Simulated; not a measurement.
**HfO2 (model cell, started as fluorite): following an unstable mode**

Aim: this structure of HfO2 (model cell, started as fluorite) is to be tested for unstable modes, and one is followed downhill.

Calculated with an electronic-structure code; DFT PBE, scalar-relativistic, plane waves, PAW; PAW set soft_1.

### Step 1. The structure

Symmetry: Fm-3m, No. 225, cubic system. The conventional cell has a = 5.098 Å, b = 5.098 Å, c = 5.098 Å, α = 90.00°, β = 90.00°, γ = 90.00°. Hf has 8 O at 2.21 Å nearest. Nearest to O lie 4 Hf at 2.21 Å. Farther neighbours and most contacts between anions are not listed.

### Step 2. Phonons on a q mesh

The cell comes from relaxations at this level that are not shown. Stability and thermal properties need the whole zone. Linear response on a 4×4×4 q mesh gives force constants as far as a supercell of that size would, and the tensors from the zone-centre run are typed in so that the long-range dipole term is interpolated apart.

input.yaml reads:

```yaml
crystal:
  lattice:
    - [0.0, 2.5490453536, 2.5490453536]
    - [2.5490453536, 0.0, 2.5490453536]
    - [2.5490453536, 2.5490453536, 0.0]
  atoms:
    - { symbol: Hf, position: [0.0, 0.0, 0.0] }
    - { symbol: O, position: [0.25, 0.25, 0.25] }
    - { symbol: O, position: [0.75, 0.75, 0.75] }
kpoints:
  mp_grid: { grid: [8, 8, 8] }
hamiltonian:
  xc: pbe
  pseudopotentials: { kind: paw, paw: { folder: soft_1 } }
scf:
  occupations: { method: fixed }
output:
  eigenvalues: true
phonons:
  method: dfpt
  qmesh: [4, 4, 4]
  temperatures: { t_max: 1000, t_step: 50 }
  qpath:
    path:
      - [[0.0, 0.0, 0.0], [0.5, 0.0, 0.5], [0.625, 0.25, 0.625]]
      - [[0.375, 0.375, 0.75], [0.0, 0.0, 0.0], [0.5, 0.5, 0.5], [0.5, 0.25, 0.75], [0.5, 0.0, 0.5]]
    npoints: 10
  non_analytic_term:
    high_frequency_dielectric_tensor: [[5.304, 0.0, 0.0], [0.0, 5.304, 0.0], [0.0, 0.0, 5.304]]
    born_effective_charges:
      - { species: Hf, tensor: [[5.5447, 0.0, 0.0], [0.0, 5.5447, 0.0], [0.0, 0.0, 5.5447]] }
      - { species: O, tensor: [[-2.7723, 0.0, 0.0], [0.0, -2.7723, 0.0], [0.0, 0.0, -2.7723]] }
      - { species: O, tensor: [[-2.7723, 0.0, 0.0], [0.0, -2.7723, 0.0], [0.0, 0.0, -2.7723]] }
    source: "zone-centre run at this cell"
```

Command:

```console
> dft run input.yaml --threads 4 --pin off --max-ram 16384MiB --backend cpu --events-out ev --progress --plain --runs-dir out
```

Numbers of over 12 decimals in the logs are rounded to 6 here.

Log:

```text
Warning: phonons: the dynamical matrix that this run interpolates holds no multipole term above the dipole-dipole one, and a site of this crystal is no centre of inversion, so its interpolated transverse optical and acoustic branches and sound speeds can stay off near Gamma, and the density of states and the thermodynamics with them. What a run solves at a wave vector of phonons.qpoints, Gamma apart, where the deck admits one, is free of this, and under fd what a larger phonons.supercell samples
Engine: dft, aarch64-unknown-linux-gnu
Pseudopotentials: kind: paw
Pseudopotential: Hf, paw, valence charge 26, recommended cutoff 420 eV (normal), soft_1/Hf.paw
Pseudopotential: O, paw, valence charge 6, recommended cutoff 420 eV (normal), soft_1/O.paw
Functional definition: PBE
  parameter kappa = 0.804
  parameter beta = 0.066725
  exchange = pbe_x(kappa = kappa, mu = beta*pi^2/3)
  correlation = pbe_c(beta = beta)
Crystal: 3 atoms, lattice volume = 33.126 Å³
Basis set: ecut = 420 eV, 645 PW (Γ), exchange–correlation on 50×50×50 points (8 copies of the dense FFT grid, shifted against one another)
Bands: 23, of which v1, the nominal top of the filled ones, is band 19 counted from 1 (18 counted from 0)
Symmetry: 48 space group operations
k-points: 29 of 512
Non-local potential: Hf, projectors of the file, l = 0: 3, l = 1: 2, l = 2: 2, l = 3: 3
Non-local potential: O, projectors of the file, l = 0: 2, l = 1: 2, l = 2: 1
PAW form: soft (Blöchl's): semilocal exchange-correlation on the pseudo side does not see the compensation charge
PAW one-centre angular grid: Hf, 590 points (default); XC on 64 Gauss nodes
PAW one-centre angular grid: O, 110 points (default); XC on 64 Gauss nodes
Initial density: superposition of atomic densities (chi_scale 0.1, normalization cell, long waves kept (reshape's long-wave potential 0.00 eV rms))
Initial wavefunctions: pseudopotential atomic-orbital guess
Functional: x = pbe(κ = 0.804, μ = 0.219515), c = pbe(β = 0.066725)
SCF iter   1: F=—  HF=-16862.742437 eV  |F-HF|=—  |Δ(HF+E_count)|=         —  Δρ=8.52e-2  dr2=1.75e0  ethr=3.10e-3  ⟨swp⟩=4.0  Hψ=2193  notcnv=0  defer=57
preconditioner: auto → none  [insulator: Δε(μ)=3.226 eV  Ē_g=19.214 eV  n_scr=14 (ndim 8)  ℏωp=38.7 eV  f_vac=0.002  ε∞_Penn≈5.1]
SCF iter   2: F=—  HF=-16862.293540 eV  |F-HF|=—  |Δ(HF+E_count)|=   4.49e-1  Δρ=3.27e-2  dr2=2.78e-1  ethr=3.10e-3  ⟨swp⟩=2.0  Hψ=1542  notcnv=0  defer=40
SCF iter   3: F=—  HF=-16862.269977 eV  |F-HF|=—  |Δ(HF+E_count)|=   2.36e-2  Δρ=2.56e-2  dr2=1.19e-1  ethr=7.31e-4  ⟨swp⟩=2.0  Hψ=1160  notcnv=0  defer=58
SCF iter   4: F=—  HF=-16862.252995 eV  |F-HF|=—  |Δ(HF+E_count)|=   1.70e-2  Δρ=5.81e-3  dr2=6.90e-3  ethr=3.13e-4  ⟨swp⟩=2.7  Hψ=1275  notcnv=0  defer=58
SCF iter   5: F=—  HF=-16862.256222 eV  |F-HF|=—  |Δ(HF+E_count)|=   3.23e-3  Δρ=2.86e-3  dr2=9.47e-4  ethr=1.82e-5  ⟨swp⟩=2.0  Hψ=1380  notcnv=0  defer=58
SCF iter   6: F=—  HF=-16862.256679 eV  |F-HF|=—  |Δ(HF+E_count)|=   4.57e-4  Δρ=3.01e-4  dr2=1.07e-5  ethr=2.49e-6  ⟨swp⟩=2.1  Hψ=1072  notcnv=0  defer=58
SCF iter   7: F=—  HF=-16862.256688 eV  |F-HF|=—  |Δ(HF+E_count)|=   9.31e-6  Δρ=2.69e-5  dr2=8.40e-8  ethr=2.81e-8  ⟨swp⟩=2.1  Hψ=1152  notcnv=0  defer=1
SCF iter   8: F=—  HF=-16862.256693 eV  |F-HF|=—  |Δ(HF+E_count)|=   4.79e-6  Δρ=2.44e-6  dr2=1.10e-9  ethr=2.21e-10  ⟨swp⟩=2.3  Hψ=1250  notcnv=0
SCF iter   9: F=—  HF=-16862.256693 eV  |F-HF|=—  |Δ(HF+E_count)|=  2.15e-10  Δρ=2.85e-7  dr2=1.85e-11  ethr=2.91e-12  ⟨swp⟩=2.6  Hψ=1295  notcnv=0
SCF iter  10: F=-16862.256693 eV  HF=-16862.256693 eV  |F-HF|=7.28e-12  |Δ(HF+E_count)|=  2.18e-11  Δρ=2.10e-8  dr2=8.07e-14  ethr=1.00e-12  ⟨swp⟩=7.6  Hψ=3946  notcnv=0
SCF 1 converged in 10 iterations: F = -16862.256693 eV  dr2 = 8.07e-14
  greatest PAW one-centre occupation: 0.999 electrons in one spin orbital (limit 2), on the Hf atom at site 0 (counted from 0), in its partial waves of l = 3
NSCF: frozen V_eff on 29 k-points
NSCF: frozen V_eff on 59 k-points
DFPT response loops at q = (0, 0, 0) (fractional): preconditioner auto → none (the input reference at scf.mixing.eps_inf says where Resta's filter doesn't serve); β = 0.50; Broyden in place of MSR1
NSCF: frozen V_eff on 576 k-points
DFPT response loops at q = (0, 0, 0.25) (fractional): mixed as the last ones told, above
NSCF: frozen V_eff on 300 k-points
DFPT response loops at q = (0, 0, -0.5) (fractional): preconditioner auto → Resta (q_TF=auto, 2.791 Å⁻¹)  ε∞=4.0 (no band partly filled); β = 1.00, the filter's whole step (`scf.mixing.beta` (0.50) is not read by the response loops at its default; to damp them type it under 1.00, their step now; it binds the ground state too); Broyden in place of MSR1
NSCF: frozen V_eff on 328 k-points
DFPT response loops at q = (0, 0.25, 0.25) (fractional): preconditioner auto → none (the input reference at scf.mixing.eps_inf says where Resta's filter doesn't serve); β = 0.50; Broyden in place of MSR1
NSCF: frozen V_eff on 1024 k-points
DFPT response loops at q = (0, 0.25, -0.5) (fractional): mixed as the last ones told, above
NSCF: frozen V_eff on 576 k-points
DFPT response loops at q = (0, 0.25, -0.25) (fractional): mixed as the last ones told, above
NSCF: frozen V_eff on 190 k-points
DFPT response loops at q = (0, -0.5, -0.5) (fractional): preconditioner auto → Resta (q_TF=auto, 2.791 Å⁻¹)  ε∞=4.0 (no band partly filled); β = 1.00, the filter's whole step (`scf.mixing.beta` (0.50) is not read by the response loops at its default; to damp them type it under 1.00, their step now; it binds the ground state too); Broyden in place of MSR1
NSCF: frozen V_eff on 328 k-points
DFPT response loops at q = (0.25, -0.5, -0.25) (fractional): preconditioner auto → none (the input reference at scf.mixing.eps_inf says where Resta's filter doesn't serve); β = 0.50; Broyden in place of MSR1
SCF converged after 10 iterations
Free energy (F): -16862.256693 eV
Harris-Foulkes:  -16862.256693 eV  (|F-HF|=7.28e-12)
Internal energy: -16862.256693 eV  (E = F + TS)
E sigma→0 (E₀):  -16862.256693 eV
Fermi energy:    14.511796 eV
--- Per-component energies (eV) ---
  E_band       = -6.312980
  E_kinetic    = 741.473319
  E_local      = -7023.862665  (includes V_loc(G=0)·N_el)
  E_nonlocal   = 168.645947
  E_hartree    = 3346.465184
  E_xc         = -409.483891
  E_vxc        = -437.350772  (∫ρ·V_xc dr)
  E_paw        = -8024.675568  (= ΣΔE_a)
  E_vpaw       = -148.151016  (= ΣTr[D̂ρ^β])
  E_aug_tail   = 0.001820  (compensation charges beyond the density's cutoff)
  E_ewald      = -5660.820840
  E_smearing   = -0.000000  (= −TS)
  E_closure    = 0.000000  (closes the sum)
  Σ components = -16862.256693   (vs F -16862.256693, Δ=0.00e0)
--- Band table (eV; the first three rows and the last of 29) ---
  k-point 0: bands = [... 15 lower, 9.2199, 13.9012, 13.9012, 13.9012, 18.3602, 18.3602, 20.1645, 24.7399]
  k-point 1: bands = [... 15 lower, 9.6373, 13.4415, 13.6224, 13.6224, 18.6372, 18.6372, 20.7761, 24.0668]
  k-point 2: bands = [... 15 lower, 10.6007, 12.5306, 13.1089, 13.1089, 19.0529, 19.0529, 21.4342, 23.5557]
  k-point 28: bands = [... 15 lower, 11.9564, 11.9564, 13.0966, 14.3078, 19.2658, 19.5959, 21.4549, 21.4549]
--- Phonons (Γ-DFPT): 2 representative perturbations + reference (Σ response iterations 7) ---
  ASR residual: 1.717e-5 → 0.000e0 eV/Å²; symmetrization residual: 1.100e-7 eV/Å²
  ASR residual per site (eV/Å²): 1.72e-5 1.59e-5 1.59e-5
  Γ frequencies (cm⁻¹): 0.00 0.00 0.00 216.31 216.31 216.31 563.55 563.55 563.55
--- Phonons (arbitrary-q DFPT): 8 irreducible q on the 4×4×4 mesh ---
  q = [0.0000, 0.0000, 0.0000] (star 1, of the zone-centre solve; hermiticity 2.09e-8, symmetrization 1.74e-12): -0.00 -0.00 0.00 216.31 216.31 216.31 563.55 563.55 563.55
  q = [0.0000, 0.0000, 0.2500] (star 8, 2 solved perturbations on 288 of 512 k-point pairs; hermiticity 8.87e-8, symmetrization 3.76e-12): 73.06 73.06 141.23 303.00 303.00 523.09 538.70 538.70 591.26
  q = [0.0000, 0.0000, -0.5000] (star 4, 2 solved perturbations on 150 of 512 k-point pairs; hermiticity 4.73e-8, symmetrization 6.51e-12): 81.95 81.95 183.41 388.20 388.20 488.40 498.11 498.11 573.79
  q = [0.0000, 0.2500, 0.2500] (star 6, 4 solved perturbations in 528 linear systems a pass and spin channel, the states on 164 of 512 k-point pairs; hermiticity 6.56e-8, symmetrization 3.60e-13): 71.51 71.51 193.07 230.71 230.71 416.31 559.18 559.18 639.30
  q = [0.0000, 0.2500, -0.5000] (star 24, 4 solved perturbations in 1600 linear systems a pass and spin channel, the states on 512 of 512 k-point pairs; hermiticity 4.68e-8, symmetrization 2.24e-13): 85.20 114.90 180.42 247.85 328.87 331.75 528.04 553.74 640.15
  q = [0.0000, 0.2500, -0.2500] (star 12, 4 solved perturbations in 904 linear systems a pass and spin channel, the states on 288 of 512 k-point pairs; hermiticity 1.04e-7, symmetrization 7.84e-13): 82.66 111.29 184.18 197.12 411.36 440.46 459.75 569.04 614.76
  q = [0.0000, -0.5000, -0.5000] (star 3, 4 solved perturbations in 308 linear systems a pass and spin channel, the states on 95 of 512 k-point pairs; hermiticity 3.69e-8, symmetrization 4.52e-13): -230.14 89.30 89.30 248.97 285.51 285.51 546.57 546.57 676.14
  q = [0.2500, -0.5000, -0.2500] (star 6, 4 solved perturbations in 502 linear systems a pass and spin channel, the states on 164 of 512 k-point pairs; hermiticity 4.49e-8, symmetrization 2.31e-13): -89.28 92.57 179.36 179.36 213.33 448.58 448.58 588.61 648.73
  sum rule: each row above includes the acoustic sum rule's correction from the zone centre's row sums; it moved no ω² by more than (0.52 cm⁻¹)²
  mesh force constants: q→R imaginary residual 6.10e-18; ASR residual 1.717e-5 → 0.000e0 eV/Å²; symmetrization residual 5.329e-15 eV/Å²
  interpolated dispersion: 63 rows × 9 modes
  density of states and harmonic sums: on the 24×24×24 q-mesh, interpolated from the force constants of a 4×4×4 supercell (with the dipole–dipole term of supplied tensors)
  largest difference from the sums on the solved wave vectors: F 1.41e-2 eV, S 1.77e-5 and C_V 5.94e-6 eV/K
  zero-point energy: 0.185930 eV/cell   skipped modes (ω ≤ 0): 69, of them read as no rigid motion or as one in doubt: 66 (1.456e-1 modes/cell left out, lowest -230.14 cm⁻¹)   left out of the sums: 1.62e-2 of the cell's modes: C_V's classical limit lies that fraction below 3 k_B per atom; for a crystal, a wire or a layer, F and S can be off by more, and a phonons.interpolated_qmesh denser along its periods is the remedy for the sampling
```

Run time: 2.3 min. Hardware: 4 threads of Arm Neoverse V1, shared host; peak memory 1.3 GiB.

In the SCF lines HF is the Harris–Foulkes energy and dr2 the Hartree energy of the density residual, in eV; the loop may stop once dr2 is under the threshold and the program's other checks hold. Hψ counts applications of the Hamiltonian.

Numbers from this step:

```yaml
gap_on_the_k_mesh: 3.747 eV
volume_per_atom: 11.04 Å³
sum_rule_residual_before_enforcement: 1.72e-5 eV/Å²
lowest_frequency_on_the_path: -230.1 cm⁻¹
point_group: m-3m
highest_frequency_on_the_path_or_at_a_solved_wavevector: 676.1 cm⁻¹
highest_optical_mode_at_the_zone_centre_no_lo_to_term: 563.5 cm⁻¹
lowest_optical_zone_centre_mode: 216.3 cm⁻¹
lowest_mode_on_the_q_mesh_acoustic_modes_at_gamma_apart: -230.1 cm⁻¹
```

Frequencies (cm⁻¹) solved at each irreducible wavevector; negative means imaginary. Frequencies by wavevector, by row:

```tsv
q in reciprocal lattice units	star	mode 1	mode 2	mode 3	mode 4	mode 5	mode 6	mode 7	mode 8	mode 9
0 0 0	1	0	0	0	216.3	216.3	216.3	563.5	563.5	563.5
0 0 0.25	8	73.1	73.1	141.2	303	303	523.1	538.7	538.7	591.3
0 0 -0.5	4	82	82	183.4	388.2	388.2	488.4	498.1	498.1	573.8
0 0.25 0.25	6	71.5	71.5	193.1	230.7	230.7	416.3	559.2	559.2	639.3
0 0.25 -0.5	24	85.2	114.9	180.4	247.8	328.9	331.8	528	553.7	640.1
0 0.25 -0.25	12	82.7	111.3	184.2	197.1	411.4	440.5	459.8	569	614.8
0 -0.5 -0.5	3	-230.1	89.3	89.3	249	285.5	285.5	546.6	546.6	676.1
0.25 -0.5 -0.25	6	-89.3	92.6	179.4	179.4	213.3	448.6	448.6	588.6	648.7
```

Interpolated from a 4×4×4 q mesh, with the LO-TO term (at Γ the limit along the path; where Γ stands inside the path, tables give the limit on arrival). The phonon branches at the labelled points (cm⁻¹):

```tsv
point	branch 1	branch 2	branch 3	branch 4	branch 5	branch 6	branch 7	branch 8	branch 9
Γ	0	0	0	216	216	564	564	564	603
halfway	72	72	193	231	231	416	559	559	639
X	-230	89	89	249	286	286	547	547	676
halfway	-205	88	108	233	296	304	540	550	671
U	-120	85	144	203	314	350	521	558	656
jump to K	-120	85	144	203	314	350	521	558	656
halfway	82	83	169	220	377	474	504	570	600
Γ	0	0	0	216	216	564	564	564	603
halfway	73	73	141	303	303	523	539	539	591
L	82	82	183	388	388	488	498	498	574
halfway	84	137	161	280	306	431	478	567	623
W	-89	93	179	179	213	449	449	589	649
halfway	-183	91	122	226	259	350	520	565	665
X	-230	89	89	249	286	286	547	547	676
```

The phonon branches as a text plot (rows in cm⁻¹):

```
    657 |      *************                            *********
    619 |******             ****  ********           ***
    582 |**                 ******    **  *********** ********
    544 | ******************      ****  ******     ***        ***
    506 |   *             **    **          *********       **
    468 |    **             *****                 *  ***** *
    431 |      *            *  *                   *********
    393 |                  * ** *               *****       *
    355 |       *        ** *                 **   * *       *
    317 |              *****     *          **      ***       **
    280 |         ******          **       *          **      ***
    242 |   ************         *****   **            **   *****
    204 |***   **       **** ****    ****               ******
    166 |    **            *******           ***************
    129 |   *           *** ***   **       **        ****   ***
     91 |  *    ******************  *     * *********************
     53 | * ****           *     *****   ***
     15 |***                        *****
    -22 |         **
    -60 |                                                *
    -98 |                                                 **
   -136 |                **                                 *
   -173 |               *                                    *
   -211 |           ****                                      ***
         Γ           X  U|K            Γ         L        W     X
```

Symmetry leaves 8 wavevectors to solve. The lowest mode among them, the acoustic zeros apart, lies at q = (0, -0.5, -0.5) and is imaginary, 230.1i cm⁻¹, so the energy falls along it.

### Step 3. The mode frozen in, largest atomic shift 0 Å

The mode followed lies at q = (0, -0.5, -0.5) with frequency 230.1i cm⁻¹, the softest among the wavevectors solved. At small amplitude the distorted cell has space group no. 137 by a symmetry search on the positions. The undistorted cell that holds it gives the zero of energy on the same k mesh.

System of this step: HfO2 (model cell, started as fluorite). Symmetry: Fm-3m, No. 225, cubic system. The conventional cell has a = 5.098 Å, b = 5.098 Å, c = 5.098 Å, α = 90.00°, β = 90.00°, γ = 90.00°. Nearest to Hf lie 8 O at 2.21 Å. Nearest to O lie 4 Hf at 2.21 Å. Farther neighbours and most contacts between anions are not listed.

input.yaml reads:

```yaml
crystal:
  lattice:
    - [0.0, -2.5490453536, -2.5490453536]
    - [0.0, 2.5490453536, -2.5490453536]
    - [5.0980907072, 0.0, 0.0]
  atoms:
    - { symbol: Hf, position: [0.5, 0.5, 0.5] }
    - { symbol: Hf, position: [0.0, 0.0, 0.0] }
    - { symbol: O, position: [0.0, 0.5, 0.75] }
    - { symbol: O, position: [0.5, 0.0, 0.25] }
    - { symbol: O, position: [0.0, 0.5, 0.25] }
    - { symbol: O, position: [0.5, 0.0, 0.75] }
kpoints:
  mp_grid: { grid: [6, 6, 6] }
hamiltonian:
  xc: pbe
  pseudopotentials: { kind: paw, paw: { folder: soft_1 } }
scf:
  occupations: { method: gaussian, width: 0.02 }
output:
  forces: true
  stress: true
  eigenvalues: true
```

Log:

```text
[...]
Crystal: 6 atoms, lattice volume = 66.251 Å³
Basis set: ecut = 420 eV, 1281 PW (Γ), exchange–correlation on 50×50×72 points (8 copies of the dense FFT grid, shifted against one another)
Bands: 46, of which v1, the nominal top of the filled ones, is band 38 counted from 1 (37 counted from 0)
Symmetry: 32 space group operations
[...]
k-points: 40 of 216
[...]
k-point 0: bands = [... 34 lower, 13.9012, 13.9012, 13.9012, 14.5118, 18.2585, 18.3602, 18.3602, 19.9354, ... 2 higher]
  k-point 1: bands = [... 34 lower, 13.2665, 13.9123, 13.9123, 13.9957, 18.3850, 18.4473, 18.5915, 19.8046, ... 2 higher]
  k-point 2: bands = [... 34 lower, 13.5420, 13.5420, 13.9083, 13.9083, 18.6882, 18.6954, 18.8978, 19.4715, ... 2 higher]
  k-point 39: bands = [... 34 lower, 13.0966, 13.0966, 14.3078, 14.3078, 19.2658, 19.2658, 19.5959, 19.5959, ... 2 higher]
[key lines of the parts left out:]
SCF converged after 10 iterations
Free energy (F): -33724.513146 eV
Fermi energy:    16.385140 eV
P = ⅓ Tr σ = 0.0048 GPa (0.048 kbar)
```

Run time: 2.6 s. Hardware: 4 threads; peak memory 0.42 GiB; 9.6 s of CPU time.

Numbers from this step:

* pressure: 0.004834 GPa
* energy from the undistorted cell: 0 meV/atom

At this level the gap is 3.75 eV on the k-mesh of the self-consistent run, which can miss the band edges.

### Step 4. The mode frozen in, largest atomic shift 0.22 Å

The atoms are moved along the unstable eigenvector, the largest shift by 0.22 Å, with the cell fixed.

input.yaml, the sections that differ from step 3:

```yaml
crystal:
  lattice:
    - [0.0, -2.5490453536, -2.5490453536]
    - [0.0, 2.5490453536, -2.5490453536]
    - [5.0980907072, 0.0, 0.0]
  atoms:
    - { symbol: Hf, position: [0.5, 0.5, 0.5] }
    - { symbol: Hf, position: [0.0, 0.0, 0.0] }
    - { symbol: O, position: [0.0, 0.5, 0.7931534103] }
    - { symbol: O, position: [0.5, 0.0, 0.2068465897] }
    - { symbol: O, position: [0.0, 0.5, 0.2931534103] }
    - { symbol: O, position: [0.5, 0.0, 0.7068465897] }
# kpoints, hamiltonian, scf, output: as in step 3
```

Log:

```text
[...]
Crystal: 6 atoms, lattice volume = 66.251 Å³
Basis set: ecut = 420 eV, 1281 PW (Γ), exchange–correlation on 50×50×72 points (8 copies of the dense FFT grid, shifted against one another)
Bands: 46, of which v1, the nominal top of the filled ones, is band 38 counted from 1 (37 counted from 0)
Symmetry: 16 space group operations
[...]
k-points: 40 of 216
[...]
k-point 0: bands = [... 34 lower, 13.6372, 13.7085, 13.7085, 13.8791, 18.3718, 18.4000, 19.3535, 19.9374, ... 2 higher]
  k-point 1: bands = [... 34 lower, 13.0782, 13.4856, 13.7293, 13.7293, 18.4585, 18.5493, 19.3874, 19.8077, ... 2 higher]
  k-point 2: bands = [... 34 lower, 13.1176, 13.1176, 13.7684, 13.7684, 18.7055, 18.9280, 19.4559, 19.4771, ... 2 higher]
  k-point 39: bands = [... 34 lower, 12.4920, 12.4920, 13.8565, 13.8565, 19.6131, 19.6131, 19.8808, 19.8808, ... 2 higher]
[key lines of the parts left out:]
SCF converged after 10 iterations
Free energy (F): -33724.665462 eV
Fermi energy:    16.148805 eV
P = ⅓ Tr σ = 4.1249 GPa (41.249 kbar)
```

Elapsed: 2.7 s, on 4 threads; peak memory 0.42 GiB.

A gap read on the k-mesh alone can miss the band edges.

Numbers from this step:

| Item | Value |
| --- | --- |
| pressure | 4.125 GPa |
| gap on the k-mesh | 4.446 eV |
| energy from the undistorted cell | -25.39 meV/atom |

The energy, extrapolated to zero smearing, is -25.39 meV/atom against the undistorted cell.

(Continued in part 2 of 3.)

[Logs are printed without paths, hosts, clocks, repeated set-up lines and the standing remarks that a program may print on its own settings, such as how far it seeks lower states.]

[Hosts, paths, dates, database ids (printed as entryN), source tags and the programs' standing remarks are cut or masked in the printed files.]
